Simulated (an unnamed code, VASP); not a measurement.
# One calculation of Cr, two programs

```xyz
4
Lattice="2.8813 0.0000 0.0000 -1.4406 2.4953 0.0000 0.0000 0.0000 7.8474" Properties=species:S:1:pos:R:3 pbc="T T T"
Cr    0.0000    0.0000    1.9618
Cr    0.0000    0.0000    5.8855
Cr    0.0000    1.6635    5.8855
Cr    1.4406    0.8318    1.9618
```

Alike in both runs: task relaxation of cell and atoms; functional PBEsol; k mesh 6 × 6 × 2; occupations gaussian, width 0.1 eV; no spin polarisation.

|  | VASP | unnamed code |
| --- | --- | --- |
| version | VASP 6.6.1 | unnamed code |
| potentials or method | VASP PAW PBE potentials, release 64 (Cr_pv) | scalar-relativistic, plane waves, PAW |
| plane-wave cutoff (eV) | 600 | 420 |
| valence electrons in the cell | 48 | 56 |

```csv
,VASP,unnamed code,unnamed code less VASP
"gap on the k mesh at the Fermi level, each at its own relaxed structure (eV)",none,none,-
relaxed volume (Å³/atom),13.30,13.31,+0.009
relaxed cell length with the largest relative difference (Å),4.374,4.371,-0.0035
energy change over the relaxation (meV/atom),-4691,-3955,+736.0
```

A gap of «none» marks a metal or a gap that the smearing closes. The two sets of potentials don't hold the same shells in valence.

Caveats: the k mesh is coarse (spacing up to 0.42 Å⁻¹), so the values aren't converged; the PAW data sets were made with another functional, which shifts forces and pressure a little (VASP); the run has no spin polarisation. Spin polarisation is off, so any magnetic state and its effect on volume and gap are missing.
